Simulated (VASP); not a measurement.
# GaAs: band gap with a hybrid functional, by functional

GaAs, F-43m (no. 216), 2 atoms in the cell.

| Functional | Gap, path and mesh (eV) | Direct gap, path and mesh (eV) | Gap on the mesh (eV) | Direct gap at Γ (eV) |
|---|---|---|---|---|
| hybrid, GGA = CA LTHOMAS = True HFSCREEN = 1.0 ALDAC = 1.0 AGGAC = 1.0 | 2.11 | 2.11 | 2.11 | 2.11 |
| hybrid, GGA = CA LTHOMAS = True HFSCREEN = 1.4 ALDAC = 1.0 AGGAC = 1.0 | 1.52 | 1.52 | 1.52 | 1.52 |
| hybrid, GGA = CA LTHOMAS = True HFSCREEN = 1.8 ALDAC = 1.0 AGGAC = 1.0 | 1.16 | 1.16 | 1.16 | 1.16 |
| hybrid, GGA = CA LTHOMAS = True HFSCREEN = 2.2 ALDAC = 1.0 AGGAC = 1.0 | 0.92 | 0.92 | 0.92 | 0.92 |
| hybrid, GGA = CA LTHOMAS = True HFSCREEN = 3.0 ALDAC = 1.0 AGGAC = 1.0 | 0.63 | 0.63 | 0.63 | 0.63 |

## Input of the first row

INCAR.step1:
```
  PREC = Accurate
  ENCUT = 450
  EDIFF = 1E-5
  ISMEAR = 0
  SIGMA = 0.02
  LREAL = F
  LASPH = T
  GGA_COMPAT = F
  ALGO = Normal
  NELM = 150
  ISIF = 2
  LWAVE = T
  LCHARG = F
  GGA = PE
  NBANDS = 16
  KPAR = 4
```

INCAR.step2, as INCAR.step1 but for:
```
- EDIFF = 1E-5
- LWAVE = T
- GGA = PE
+ EDIFF = 1E-6
+ LWAVE = F
+ ISTART = 1
+ GGA = CA
+ LHFCALC = T
+ LTHOMAS = T
+ HFSCREEN = 1.0
+ ALDAC = 1.0
+ AGGAC = 1.0
+ PRECFOCK = Fast
```

KPOINTS:
```
k-points
0
Gamma
  6 6 6
```

KPOINTS_OPT:
```
path GXWKGLUWLK,UX
4
line-mode
reciprocal
 0.0000000000  0.0000000000  0.0000000000  G
 0.5000000000  0.0000000000  0.5000000000  X

 0.5000000000  0.0000000000  0.5000000000  X
 0.5000000000  0.2500000000  0.7500000000  W

 0.5000000000  0.2500000000  0.7500000000  W
 0.3750000000  0.3750000000  0.7500000000  K

 0.3750000000  0.3750000000  0.7500000000  K
 0.0000000000  0.0000000000  0.0000000000  G

 0.0000000000  0.0000000000  0.0000000000  G
 0.5000000000  0.5000000000  0.5000000000  L

 0.5000000000  0.5000000000  0.5000000000  L
 0.6250000000  0.2500000000  0.6250000000  U

 0.6250000000  0.2500000000  0.6250000000  U
 0.5000000000  0.2500000000  0.7500000000  W

 0.5000000000  0.2500000000  0.7500000000  W
 0.5000000000  0.5000000000  0.5000000000  L

 0.5000000000  0.5000000000  0.5000000000  L
 0.3750000000  0.3750000000  0.7500000000  K

 0.6250000000  0.2500000000  0.6250000000  U
 0.5000000000  0.0000000000  0.5000000000  X
```

POSCAR:
```
GaAs
1.0
    0.0000000000      2.8268500000      2.8268500000
    2.8268500000      0.0000000000      2.8268500000
    2.8268500000      2.8268500000      0.0000000000
As Ga
1 1
Direct
    0.7500000000      0.7500000000      0.7500000000
    0.0000000000      0.0000000000      0.0000000000
```

Commands (each step's output is kept before the next begins):
```
cat potpaw_PBE.64/As/POTCAR potpaw_PBE.64/Ga_d/POTCAR > POTCAR
cp INCAR.step1 INCAR
mpirun -np 4 vasp_std > vasp.out
cp INCAR.step2 INCAR
mpirun -np 4 vasp_std > vasp.out
```

Changes of the last row against the first:
```
(step 2)
- HFSCREEN = 1.0
+ HFSCREEN = 3.0
```

VASP 6.6.1 took 424 s on 4 cores (AMD EPYC 9R45 (Zen 5)), a shared host.
